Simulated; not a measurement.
Computed with DFT PBE, scalar-relativistic, plane waves, PAW. Settings: cutoff 420 eV, Γ-centred meshes spaced at most about 0.3 Å⁻¹, and about 0.25 Å⁻¹ or finer for metals (2π included), Gaussian smearing. No spin polarisation in the final relaxations.

These are static total energies at zero pressure. All come from trial cells, and lower structures may exist.

Question: These unrelaxed guesses for Zn₄S₃O are each relaxed within their symmetry. Order them by the energy at which they end, lowest first.
A.

```
Zn S O
1.0
     3.65868    0.00000    0.00000
     0.00000    3.65868    0.00000
     0.00000    0.00000   10.34831
Zn S O
4 3 1
Direct
  0.50000 0.00000 0.62500
  0.00000 0.50000 0.87500
  0.50000 0.00000 0.12500
  0.00000 0.50000 0.37500
  0.00000 0.00000 0.75000
  0.50000 0.50000 0.00000
  0.00000 0.00000 0.25000
  0.50000 0.50000 0.50000
```

B.

```
Zn S O
1.0
     3.65868   -5.17416    0.00000
     3.65868    5.17416    0.00000
     0.00000    0.00000    3.65868
Zn S O
4 3 1
Cartesian
  3.6587 2.5871 0.0000
  1.8293 0.0000 1.8293
  5.4880 0.0000 1.8293
  3.6587 -2.5871 0.0000
  1.8293 2.5871 1.8293
  1.8293 -2.5871 1.8293
  3.6587 0.0000 0.0000
  0.0000 0.0000 0.0000
```

C.

```
Zn S O
1.0
    -2.58708    2.58708    5.17416
     2.58708   -2.58708    5.17416
     2.58708    2.58708   -5.17416
Zn S O
4 3 1
Cartesian
  0.0000 2.5871 0.0000
  2.5871 0.0000 0.0000
  0.0000 0.0000 2.5871
  0.0000 0.0000 7.7612
  2.5871 0.0000 2.5871
  0.0000 2.5871 2.5871
  0.0000 0.0000 5.1742
  0.0000 0.0000 0.0000
```

Answer: A (ends in P-4m2, 0 meV/atom), C (ends in I4/mmm, 285 meV/atom), B (ends in Cmmm, 0.33 eV/atom).

With atoms moved at random, P-4m2 came back. Other cells relaxed within their symmetry can be saddle points. Some structure types and database cells were kept out of the candidates from the start, so a known form may be missing.

Cost: 3 of the runs behind this (PBE cell relaxation; inputs of 8 atoms) needed 33 to 68 s of wall time each, on one thread of AMD EPYC 9R45 (Zen 5). Launch command: `dft run input.yaml --threads 1 --pin off --max-ram 2560MiB --backend cpu --events-out ev --progress --plain --runs-dir out`. The hosts were shared, so the times are rough. The program was a development build.
